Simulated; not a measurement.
All numbers below come from an electronic-structure code, DFT PBE, scalar-relativistic, plane waves, PAW. All cells share a 420 eV cutoff and Γ-centred k meshes spaced at most about 0.3 Å⁻¹ (about 0.25 or finer for metals, 2π included). No spin polarisation.

All energies are static (0 K, no zero-point motion).

Two relaxed structures of TiBMoC₂:

1.

```xyz
5
Lattice="-1.5489 1.5489 4.8470 1.5489 -1.5489 4.8470 1.5489 1.5489 -4.8470" Properties=species:S:1:pos:R:3 pbc="T T T"
Ti    0.0000    0.0000    0.0000
B     0.0000    1.5489    2.4235
Mo    1.5489    0.0000    2.4235
C     0.0000    0.0000    5.5813
C     0.0000    0.0000    4.1128
```

2.

```xyz
5
Lattice="2.9738 0.0000 0.0000 -1.4869 2.5754 0.0000 0.0000 0.0000 6.6972" Properties=species:S:1:pos:R:3 pbc="T T T"
Ti    0.0000    0.0000    1.4109
B     1.4869    0.8585    6.1397
Mo    0.0000    1.7169    4.2783
C     0.0000    1.7169    2.3696
C     0.0000    0.0000    5.8929
```

Problem. Which form is favoured at zero pressure, and by what margin per atom?

Solution. Cell 2 is lower, by 12 meV/atom. Cell 1 has space group I-4m2 (No. 119), 9.3 Å³/atom and no gap on its mesh; cell 2 has space group P3m1 (No. 156), 10.3 Å³/atom and no gap. The shortest distance is 1.47 Å (C–C) in cell 1 and 1.73 Å (B–C) in cell 2. Cell 1 holds C–C pairs (shortest 1.47 Å); in cell 2 the shortest C–C distance is 2.97 Å. The lower one is the more open, so pressure narrows the difference. Even the lower one lies +0.13 eV/atom against the reference forms of the elements (uncorrected), so neither is stable at this level. In cell 1, Ti has 8 C at 2.31 Å, 4 B at 2.88 Å and 4 Mo at 2.88 Å; around B lie 4 Mo at 2.19 Å and 4 C at 2.29 Å; Mo is surrounded by 4 B at 2.19 Å, 4 C at 2.29 Å and 4 Ti at 2.88 Å; around C lie 1 C at 1.47 Å, 2 B at 2.29 Å, 2 Mo at 2.29 Å and 4 Ti at 2.31 Å. In cell 2, Ti has 3 C at 1.97 Å, 1 C at 2.22 Å, 3 B at 2.61 Å, 6 Ti at 2.97 Å and 3 Mo at 3.34 Å; around B lie 3 C at 1.73 Å, 3 Mo at 2.53 Å and 3 Ti at 2.61 Å; Mo is surrounded by 1 C at 1.91 Å, 3 C at 2.36 Å, 3 B at 2.53 Å, 6 Mo at 2.97 Å and 3 Ti at 3.34 Å; C on its first site has 1 Mo at 1.91 Å and 3 Ti at 1.97 Å; 1 more site not described. Both come from invented guesses.

The k mesh leaves some 4 meV/atom of noise in the energy of each metallic cell. Cells relaxed within their symmetry can be saddle points.
